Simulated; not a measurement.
AlCuCl4: Electric field gradients

The cell is a Materials Project structure (computed, not necessarily an observed phase) whose atoms were relaxed with PBE, the cell held.

```
Al Cu Cl
1.0
     5.43511    0.00000    0.00000
     0.00000    5.43511    0.00000
     0.00000    0.00000    9.97694
Al Cu Cl
2 2 8
Direct
  0.00000 0.50000 0.25000
  0.50000 0.00000 0.75000
  0.00000 0.00000 0.00000
  0.00000 0.00000 0.50000
  0.27077 0.23572 0.87246
  0.72923 0.76428 0.87246
  0.23572 0.27077 0.37246
  0.27077 0.76428 0.62754
  0.72923 0.23572 0.62754
  0.23572 0.72923 0.12754
  0.76428 0.27077 0.12754
  0.76428 0.72923 0.37246
```

Sites (sets of like atoms) are named by element and the number of their first atom in this list.

All values are calculated (DFT, r2SCAN, plane waves and PAW, scalar-relativistic, 500 eV cutoff, Γ-centred 5×5×3 k-points, Fermi–Dirac smearing 0.02 eV), not measured.

Conventions: |V_zz| ≥ |V_yy| ≥ |V_xx|, η = (V_xx − V_yy)/V_zz, C_Q = eQV_zz/h. Directions are in the Cartesian axes of the cell vectors above, for the atom listed; none is given where the gradient is under 0.02 or η is above 0.95.

(1) Give the quadrupolar parameters of the distinct sites.

Results:

(1) 

```csv
site,first atom,first shell,V_zz (10²¹ V/m²),η,"direction of V_zz (x, y, z)"
Al,1,4 Cl at 2.16 Å,0.15,0.23,0.00 0.00 1.00
Cu,3,4 Cl at 2.33 Å,-0.25,0.00,0.00 0.00 1.00
Cl,5,"1 Al at 2.16 Å, 1 Cu at 2.33 Å, angle 110°",11.54,0.79,0.68 -0.36 -0.64
```

An axis of threefold or higher order runs through Cu, so V_zz lies along it and η is zero.

With these PAW files V_zz is typically within 2 to 3 % of all-electron values, but misses above 10 % occur on Al.

The run took 69 s of wall time (69 s of CPU time) and 0.95 GiB at its peak, on 1 thread of Arm Neoverse V1 (aarch64; 8 cores open to the job, memory cap 2.5 GiB, no GPU), a shared host with a load of 0.5 a core.
